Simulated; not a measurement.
Energy ranking of Al3B2P structures

Method: DFT PBE, scalar-relativistic, plane waves, PAW. Settings: cutoff 420 eV, Γ-centred meshes spaced at most about 0.3 Å⁻¹, and about 0.25 Å⁻¹ or finer for metals (2π included), Gaussian smearing. No spin polarisation.

Formation energies are uncorrected and refer to the elements' standard structures at the same level. The references include black phosphorus.

All energies are static (0 K, no zero-point motion). Only the structures computed here compete, so a lower one can exist. The reference form of P is held partly by dispersion forces, which this level lacks.

Invented guesses were relaxed alike, and ends that match in structure were merged. ΔE counts from the first row. Coordination counts B or P atoms around Al (for each partner element, those within 1.25 times its shortest distance or 1.15 times the sum of covalent radii, where it is the nearest in units of that sum or under 1.3; the shortest distance is added where it exceeds 1.18 times the sum of covalent radii; a slash parts the counts of unlike sites). The ends were matched against large subsets of the Crystallography Open Database and the Materials Project, so a missing match doesn't prove that a structure is unreported.

```tsv
#	reached from	type and space group	atoms	Å³/atom	coordination	ΔE (meV/atom)	gap on mesh (eV)	in databases
1	Mn2NiO3 type (P-3m1)	P-3m1 (No. 164)	6	13.0	Al 6	0	0.00	no match
2	HoB2Ru3 type (P6/mmm)	P6/mmm (No. 191)	6	14.0	Al 4	188	0.00	no match
3	Ce2Si3Ni type (P-6m2)	P-6m2 (No. 187)	6	14.5	Al 3/6 from 2.6 Å/8	591	0.00	no match
4	random cell	P6/mmm (No. 191)	6	21.3	Al 2 from 2.7 Å	639	0.00	no match
5	random cell	Cmmm (No. 65)	6	20.4	Al 4/4 from 2.9 Å	755	0.00	no match
```

The lowest: Space group P-3m1 (No. 164), trigonal, a = 3.351 Å, c = 8.001 Å. Around Al on a site of symmetry 3m lie 3 B at 2.25 Å and 3 P at 2.57 Å; around Al on a site of symmetry -3m lie 6 B at 2.26 Å; B is surrounded by 6 Al at 2.25–2.26 Å; P is surrounded by 6 Al at 2.57 Å. Its energy over the elements is +0.30 eV/atom. A positive value: parting into the elements would lower its energy. An observed structure of this formula, if there is one, may be missing.

```yaml
crystal:
  lattice:
    - [3.35099, 0.00000, 0.00000]
    - [-1.67550, 2.90204, 0.00000]
    - [0.00000, 0.00000, 8.00057]
  atoms:
    - { symbol: Al, position: [0.33333, 0.66667, 0.21129] }
    - { symbol: Al, position: [0.66667, 0.33333, 0.78871] }
    - { symbol: Al, position: [0.00000, 0.00000, 0.50000] }
    - { symbol: B, position: [0.33333, 0.66667, 0.64513] }
    - { symbol: B, position: [0.66667, 0.33333, 0.35487] }
    - { symbol: P, position: [0.00000, 0.00000, 0.00000] }
```

The second: Space group P6/mmm (No. 191), hexagonal, a = 6.106 Å, c = 2.598 Å. Around Al lie 4 B at 2.19 Å; around B lie 6 Al at 2.19 Å and 2 B at 2.60 Å; P has 2 P at 2.60 Å. Counting B or P atoms around Al, the first has Al 6 and the second has Al 4. Cells relaxed within their symmetry can be saddle points. Some types were kept out of the candidates beforehand, so the set may lack a known form.
